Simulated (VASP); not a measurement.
# BaZrO3 (Pm-3m) in VASP: band structure with PBE

Aim: the band structure of BaZrO3 with PBE.

Everything below comes from runs of VASP 6.6.1. Logs are shortened: lines on timing, memory, paths and dates and some standing lists are left out, and cuts for length are marked.

## Step 1: The structure

It takes space group Pm-3m (No. 221, cubic). Conventional cell: a = 4.235 Å, b = 4.235 Å, c = 4.235 Å, α = 90.00°, β = 90.00°, γ = 90.00°. Ba (site symmetry m-3m) has 12 O at 2.99 Å as nearest neighbours. Around Zr (site symmetry m-3m) lie 6 O at 2.12 Å. Around O (site symmetry 4/mmm) lie 2 Zr at 2.12 Å.

The cell was built by a generator and needn't be a form met in nature.

## Step 2: Band structure, PBE

Input file INCAR:

```
SYSTEM = BaZrO3
PREC = Accurate ; ENCUT = 700
EDIFF = 1E-6 ; ISMEAR = 0
SIGMA = 0.02 ; LREAL = .False.
LASPH = .True. ; NELM = 60
ALGO = Normal ; ISIF = 2
LWAVE = .False. ; LCHARG = .False.
LMAXMIX = 4 ; GGA = PE
KPAR = 2
```

Input file KPOINTS:

```
regular mesh
0
Gamma
  6 6 6
  0 0 0
```

Input file POSCAR:

```
BaZrO3                                  
1.0
    4.2345729299      0.0000000000      0.0000000000
    0.0000000000      4.2345729299      0.0000000000
   -0.0000000000     -0.0000000000      4.2345729299
  Ba              Zr              O             
     1     1     3
Direct
     0.0000000000000000    0.0000000000000000    0.0000000000000000
     0.5000000000000000    0.5000000000000000    0.5000000000000000
     0.5000000000000000    0.5000000000000000    0.0000000000000000
     0.0000000000000000    0.5000000000000000    0.5000000000000000
     0.5000000000000000    0.0000000000000000    0.5000000000000000
```

Input file KPOINTS_OPT:

```
path GXMGRX,MR
20
line-mode
reciprocal
 0.0000000000  0.0000000000  0.0000000000  G
 0.0000000000  0.5000000000  0.0000000000  X

 0.0000000000  0.5000000000  0.0000000000  X
 0.5000000000  0.5000000000  0.0000000000  M

 0.5000000000  0.5000000000  0.0000000000  M
 0.0000000000  0.0000000000  0.0000000000  G

 0.0000000000  0.0000000000  0.0000000000  G
 0.5000000000  0.5000000000  0.5000000000  R

 0.5000000000  0.5000000000  0.5000000000  R
 0.0000000000  0.5000000000  0.0000000000  X

 0.5000000000  0.5000000000  0.0000000000  M
 0.5000000000  0.5000000000  0.5000000000  R
```

Potentials or basis: VASP PAW PBE potentials, release 64 (Ba_sv, Zr_sv, O).

Run with:

```sh
cat potpaw_PBE.64/Ba_sv/POTCAR potpaw_PBE.64/Zr_sv/POTCAR potpaw_PBE.64/O/POTCAR > POTCAR
mpirun -np 2 vasp_std > vasp.out
```

OUTCAR:

```text
SYSTEM = BaZrO3
   PREC = Accurate
   ENCUT = 700
   EDIFF = 1E-6
   ISMEAR = 0
   LREAL = .False.
   LASPH = .True.
   NELM = 60
   ISIF = 2
   GGA = PE

 ion  position               nearest neighbor table
   1  0.000  0.000  0.000-   3 2.99   4 2.99   5 2.99   4 2.99   5 2.99   3 2.99   4 2.99   4 2.99
                             3 2.99   5 2.99   5 2.99   3 2.99   2 3.67   2 3.67   2 3.67   2 3.67
   2  0.500  0.500  0.500-   3 2.12   4 2.12   5 2.12   3 2.12   5 2.12   4 2.12   1 3.67   1 3.67
                             1 3.67   1 3.67   1 3.67   1 3.67   1 3.67   1 3.67
   3  0.500  0.500  0.000-   2 2.12   2 2.12   1 2.99   1 2.99   1 2.99   1 2.99
   4  0.000  0.500  0.500-   2 2.12   2 2.12   1 2.99   1 2.99   1 2.99   1 2.99
   5  0.500  0.000  0.500-   2 2.12   2 2.12   1 2.99   1 2.99   1 2.99   1 2.99

  LATTYP: Found a simple cubic cell.
 ALAT       =     4.2345729299

  Lattice vectors:

 A1 = (   4.2345729299,   0.0000000000,   0.0000000000)
 A2 = (   0.0000000000,   4.2345729299,   0.0000000000)
 A3 = (   0.0000000000,   0.0000000000,   4.2345729299)

Analysis of symmetry for initial positions (statically):
=====================================================================
 Subroutine PRICEL returns:
 Original cell was already a primitive cell.

 Routine SETGRP: Setting up the symmetry group for a
 simple cubic supercell.

 Subroutine GETGRP returns: Found 48 space group operations
 (whereof 48 operations were pure point group operations)
 out of a pool of 48 trial point group operations.

The static configuration has the point symmetry O_h .

Analysis of symmetry for dynamics (positions and initial velocities):
=====================================================================
 Subroutine PRICEL returns:
 Original cell was already a primitive cell.

 Routine SETGRP: Setting up the symmetry group for a
 simple cubic supercell.

 Subroutine GETGRP returns: Found 48 space group operations
 (whereof 48 operations were pure point group operations)
 out of a pool of 48 trial point group operations.

The dynamic configuration has the point symmetry O_h .

 Subroutine INISYM returns: Found 48 space group operations
 (whereof 48 operations are pure point group operations),
 and found     1 'primitive' translations

[... 93 lines left out ...]
   ENCUT  =  700.0 eV  51.45 Ry    7.17 a.u.   9.14  9.14  9.14*2*pi/ulx,y,z
   NELM   =     60;   NELMIN=  2; NELMDL= -5     # of ELM steps
   EDIFF  = 0.1E-05   stopping-criterion for ELM
   LREAL  =      F    real-space projection
   EDIFFG = 0.1E-04   stopping-criterion for IOM
   NSW    =      0    number of steps for IOM
   IBRION =     -1    ionic relax: 0-MD 1-quasi-New 2-CG
   NFREE  =      0    steps in history (QN), initial steepest desc. (CG)
   ISIF   =      2    stress and relaxation
   ISYM   =      2    0-nonsym 1-usesym 2-fastsym
   POTIM  = 0.5000    time-step for ionic-motion
   TEBEG  =    0.0;   TEEND  =   0.0 temperature during run
   PSTRESS=    0.0 pullay stress
   NELECT =      40.0000    total number of electrons
   NUPDOWN=      -1.0000    fix difference up-down
   EMIN   =  10.00;   EMAX   =-10.00  energy-range for DOS
   EFERMI =   0.00;   METHOD = LEGACY
   ISMEAR =     0;   SIGMA  =   0.02  broadening in eV -4-tet -1-fermi 0-gaus
   EFERMI_NEDOS =   21; number of points for ismear=-14 and -15
   IALGO  =     38    algorithm
   IMIX   =      4    mixing-type and parameters
     AMIX     =   0.40;   BMIX     =  1.00
     AMIX_MAG =   1.60;   BMIX_MAG =  1.00
  volume/ion in A,a.u.               =      15.19       102.48
  Fermi-wavevector in a.u.,A,eV,Ry     =   1.322164  2.498527 23.784572  1.748117
  Thomas-Fermi vector in A             =   2.451865
   LORBIT       =      0    0 simple, 1 ext, 2 COOP (PROOUT), +10 PAW based schemes
   GGA     = PE    functional components
   LHFCALC =     F    Hartree Fock is set to
   AEXX    =    0.0000 exact exchange contribution
   IVDW    =     0    specifies the selected vdW correction
   LEPSILON=     F    determine dielectric tensor
   LRPA    =     F    only Hartree local field effects (RPA)
 non-spin polarized calculation
 Gauss-broadening in eV      SIGMA  =   0.02
  energy-cutoff  :      700.00
  volume of cell :       75.93
 maximum number of plane-waves:      3218
 NGX is ok and might be reduce to    40
   NGX = 19   NGY = 19   NGZ = 19

 number of electron      39.9999997 magnetization

 Free energy of the ion-electron system (eV)
  ---------------------------------------------------
  ext. energy  EPLUGINS =         0.00000000
  ---------------------------------------------------
  free energy    TOTEN  =       -41.74268518 eV

  energy without entropy =      -41.74268518  energy(sigma->0) =      -41.74268518

 E-fermi :   3.8034     XC(G=0): -10.6162

 val. band max:        3.5687159186   @ k =   0.5000   0.5000   0.5000
 cond. band min:       6.6917486369   @ k =   0.0000   0.0000   0.0000
 fundamental gap:      3.1230327183
 Fermi energy:         3.8033543269

 k-point     1 :       0.0000    0.0000    0.0000
  band No.  band energies     occupation
      1     -43.6423      2.00000
      2     -21.8398      2.00000
      3     -21.7628      2.00000
      4     -21.7628      2.00000
      5     -21.7628      2.00000
      6     -12.7458      2.00000
[... 529 lines left out ...]
     23       9.4318      0.00000
     24      10.3046      0.00000

------------------------ aborting loop because EDIFF is reached ----------------------------------------

  FORCE on cell =-STRESS in cart. coord.  units (eV):
  Direction    XX          YY          ZZ          XY          YZ          ZX
  --------------------------------------------------------------------------------------
  -------------------------------------------------------------------------------------
  Total       -0.0090270     -0.0090270     -0.0090270      0.0000000      0.0000000     -0.0000000
  in kB       -0.1904689     -0.1904689     -0.1904689      0.0000000      0.0000000     -0.0000000
  external PRESSURE =      -0.1904689 kB  Pullay stress =       0.0000000 kB

 VOLUME and BASIS-vectors are now :
 -----------------------------------------------------------------------------
  energy-cutoff  :      700.00
  volume of cell :       75.93
      direct lattice vectors                 reciprocal lattice vectors
     4.234572930  0.000000000  0.000000000     0.236151323  0.000000000  0.000000000
     0.000000000  4.234572930  0.000000000     0.000000000  0.236151323  0.000000000
     0.000000000  0.000000000  4.234572930     0.000000000  0.000000000  0.236151323

 POSITION                                       TOTAL-FORCE (eV/Angst)
 -----------------------------------------------------------------------------------
      0.00000      0.00000      0.00000         0.000000      0.000000      0.000000
      2.11729      2.11729      2.11729         0.000000      0.000000      0.000000
      2.11729      2.11729      0.00000         0.000000      0.000000      0.000000
      0.00000      2.11729      2.11729         0.000000      0.000000      0.000000
      2.11729      0.00000      2.11729         0.000000      0.000000      0.000000
 -----------------------------------------------------------------------------------
    total drift:                                0.000000      0.000000     -0.000000

  FREE ENERGIE OF THE ION-ELECTRON SYSTEM (eV)
  ---------------------------------------------------
  free  energy   TOTEN  =       -41.7426851849 eV

  energy  without entropy=      -41.7426851849  energy(sigma->0) =      -41.74268518
```

stdout:

```text
POSCAR found type information on POSCAR BaZrO
 POSCAR found :  3 types and       5 ions
 scaLAPACK will be used
 LDA part: xc-table for (Slater+PW92), standard interpolation
 POSCAR, INCAR and KPOINTS ok, starting setup
 FFT: planning ... GRIDC
 FFT: planning ... GRID_SOFT
 FFT: planning ... GRID
 WAVECAR not read
 entering main loop
 Start KPOINTS_OPT (optional k-point list driver)
k-point batch [1-20\120]
k-point batch [21-40\120]
k-point batch [41-60\120]
k-point batch [61-80\120]
k-point batch [81-100\120]
k-point batch [101-120\120]
```

Wall time 1.9 min (2 MPI ranks of Intel Xeon Platinum 8488C (Sapphire Rapids), shared host); peak memory 0.29 GiB.

Results:

```
Free energy             : -41.7427 eV
Pressure                : 0.0 GPa
Band gap on the k mesh  : 3.12 eV, indirect (least direct gap 3.38 eV)
Band gap along the path : 3.12 eV, indirect (least direct gap 3.38 eV)
```

Levels at the corners of the path, in eV from the valence-band top:
| point | band 16 | band 17 | band 18 | band 19 | band 20 | band 21 | band 22 | band 23 | band 24 |
| --- | --- | --- | --- | --- | --- | --- | --- | --- | --- |
| Γ | -0.94 | -0.94 | -0.26 | -0.26 | -0.26 | 3.12 | 3.12 | 3.12 | 4.62 |
| X | -1.69 | -1.69 | -1.60 | -0.49 | -0.49 | 3.54 | 5.51 | 5.51 | 6.32 |
| X | -1.69 | -1.69 | -1.60 | -0.49 | -0.49 | 3.54 | 5.51 | 5.51 | 6.33 |
| M | -2.31 | -0.93 | -0.93 | -0.86 | -0.07 | 5.48 | 5.48 | 6.28 | 6.31 |
| M | -2.31 | -0.93 | -0.93 | -0.86 | -0.07 | 5.48 | 5.48 | 6.28 | 6.31 |
| Γ | -0.94 | -0.94 | -0.26 | -0.26 | -0.26 | 3.12 | 3.12 | 3.12 | 4.62 |
| Γ | -0.94 | -0.94 | -0.26 | -0.26 | -0.26 | 3.12 | 3.12 | 3.12 | 4.62 |
| R | -2.52 | -2.52 | 0.00 | 0.00 | 0.00 | 5.86 | 5.86 | 5.86 | 6.74 |
| R | -2.52 | -2.52 | 0.00 | 0.00 | 0.00 | 5.86 | 5.86 | 5.86 | 6.74 |
| X | -1.69 | -1.69 | -1.60 | -0.49 | -0.49 | 3.54 | 5.51 | 5.51 | 6.33 |
| M | -2.31 | -0.93 | -0.93 | -0.86 | -0.07 | 5.48 | 5.48 | 6.28 | 6.31 |
| R | -2.52 | -2.52 | 0.00 | 0.00 | 0.00 | 5.86 | 5.86 | 5.86 | 6.74 |

Caveat: spin-orbit coupling is left out, which moves the levels of the heavy elements.
